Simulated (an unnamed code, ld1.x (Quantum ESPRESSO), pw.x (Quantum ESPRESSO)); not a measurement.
# Nd (Z = 60): does the PAW potential hold in the solid?

```
Element                 : neodymium (Nd)
Generator               : ld1.x (Quantum ESPRESSO) 7.5
Type                    : PAW
Functional              : PBEsol
Relativity              : scalar-relativistic
Frozen core             : [Kr] 4d10
Valence charge          : 14
Reference configuration : 4f3 5s2 5p6 5d0 6s0 6p0 (charge +3)
Partial waves           : 5s (bound): rcut 1.85, rcutus 2.15 bohr; 6s (bound, empty): rcut 1.85, rcutus 2.15 bohr; 5p (bound): rcut 2.70, rcutus 2.95 bohr; 6p (bound, empty): rcut 2.70, rcutus 2.95 bohr; 5d (bound, empty): rcut 2.25, rcutus 2.95 bohr; 5d channel at -1.1 Ry: rcut 2.25, rcutus 2.95 bohr; 4f (bound): rcut 1.20, rcutus 1.70 bohr; 4f channel at -1.75 Ry: rcut 1.20, rcutus 1.70 bohr
Local potential         : all-electron potential smoothed inside 1.80 bohr (lloc = -1)
Core correction         : Bessel-smoothed model core inside 1.20 bohr
Augmentation charge     : PSQ, radius 1.00 bohr
```

Atomic tests: cutoffs needed: 45 Ry and 70 Ry (the cutoffs (Ry, on a coarse ladder) from which the occupation-weighted sum of valence levels, in a spherical-Bessel basis at the reference potential, stays within 10 and 1 mRy of its value at 400 Ry); ghost test: no extra level below or beside the all-electron valence levels (s, p, d, f tested) (spherical-Bessel basis up to 400 Ry, 20 bohr box); configuration tests: 1 of 7 tests not solved or not reliable.

Crystal test: sc Nd in pw.x 7.5, no spin, 13³ k-points, Fermi–Dirac smearing 0.01 Ry, cutoffs 85/900 Ry. The reference is all-electron LAPW (unnamed code) with the same functional, mesh and smearing; V0 and B0 come from Birch–Murnaghan fits to the pressures at five volumes. Errors are pseudo minus all-electron; Δ is the rms difference of the E(V) curves that follow from these fits, minima aligned, over ±6 % about the mean V0. Mesh and smearing are coarse, so the numbers serve the comparison and aren't converged zero-temperature values; the lattice is a test structure that the element need not adopt. Spin polarisation and strong correlation are left out, which matters for this element.

```tsv
V (Å³/atom)	P all-electron (GPa)	P pseudo (GPa)
16.179	10.47	2.91
16.605	5.35	-1.42
17.031	0.99	-5.02
17.457	-2.60	-7.97
17.883	-5.47	-10.27
```

All-electron: a0 = 2.578 Å (V0 = 17.14 Å³/atom), B0 = 149.8 GPa.

Pseudopotential: mean pressure error (GPa): -6.10; a0 (Å): 2.543; a0 error (%): -1.36; B0 error (%): +9.3; Δ (meV/atom): 23.7. The largest radius (2.95 bohr) exceeds half the bond length (2.43 bohr), so the spheres overlap, which is one possible source of error among others. This is a poor potential for the solid. Atomic configuration tests: 1 of 7 tests not solved or not reliable.

Problem. At the middle volume, how do free energy and pressure move when the wave cutoff is lowered (ecutrho held at 900 Ry)?

Solution.

| cutoff (Ry) | shift of F (meV/atom) | shift of P (GPa) |
| --- | --- | --- |
| 38 | +437.8 | -31.63 |
| 51 | +50.0 | +0.22 |
| 68 | +9.8 | -0.87 |

The run at the middle volume (84 k-points, 20 iterations) took about 1.7 min on one core of a shared host (Neoverse-V1, 32 threads, 247 GiB, load 19).
